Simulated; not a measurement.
# NiS2: a single-point run

The task is a single-point run on NiS2. The structure is shown as the input types it. The cell is built on a prototype (CdCl2 type) and needn't be the phase found in nature.

Method: density functional or hybrid calculation with the settings of its input, plane waves (as first typed).

4 further runs of the same task are left out: 1 for a known fault of the program, 3 that didn't finish.

**1. The system as given**

It takes space group R-3m (No. 166, trigonal). Conventional cell: a = 3.310 Å, b = 3.310 Å, c = 15.934 Å, α = 90.00°, β = 90.00°, γ = 120.00°. Ni (site symmetry -3m) is surrounded by 6 S at 2.25 Å. S (site symmetry 3m) has 3 Ni at 2.25 Å as nearest neighbours.

As a file:

```
CELL_PARAMETERS angstrom
1.65507 0.95555 5.31124
-1.65507 0.95555 5.31124
0.00000 -1.91110 5.31124
ATOMIC_POSITIONS crystal
Ni 0.00000 0.00000 0.00000
S 0.25937 0.25937 0.25937
S 0.74063 0.74063 0.74063
```

**2. The calculation**

Input file input.yaml:

```yaml
crystal:
  lattice:
    - [1.6550653282, 0.9555524128, 5.3112369122]
    - [-1.6550653282, 0.9555524128, 5.3112369122]
    - [0.0, -1.9111048255, 5.3112369122]
  atoms:
    - { symbol: Ni, position: [0.0, 0.0, 0.0] }
    - { symbol: S, position: [0.2593667116, 0.2593667116, 0.2593667116] }
    - { symbol: S, position: [0.7406332884, 0.7406332884, 0.7406332884] }
kpoints:
  mp_grid: { grid: [6, 6, 6] }
hamiltonian:
  xc: pbe
scf:
  occupations: { method: fermi_dirac, width: 0.02 }
  n_extra_bands: 4
  convergence: { dr2_threshold: 0.01 }
  max_iter: 92
output:
  forces: true
  stress: true
  eigenvalues: true
```

Launch:

```
$ dft run input.yaml --threads 4 --pin off --max-ram 3686MiB --backend cpu --events-out ev --progress --plain --runs-dir out
```

**Question.** How will this run end, and is anything wrong with its input?

The program finished normally, with warnings (force scf threshold loose, stress scf threshold loose). Its log warns: «scf.convergence.dr2_threshold = 1e-2 eV is looser than this run's default, which is 1e-7 eV or tighter. The error in the forces grows as the threshold's square root ...»

The threshold asked is loose, but the program put off the close and ended at dr2 = 3.4e-7, so little accuracy was lost here.

Run again and compare: delete scf.convergence.dr2_threshold (the default then holds).

Of two timed runs behind this (inputs of 3 atoms), the shorter took 1.8 s of wall time and the longer 2 s, on 4 threads (processor not recorded). Of these: PBE single point, 1.8 s. The program was a development build.
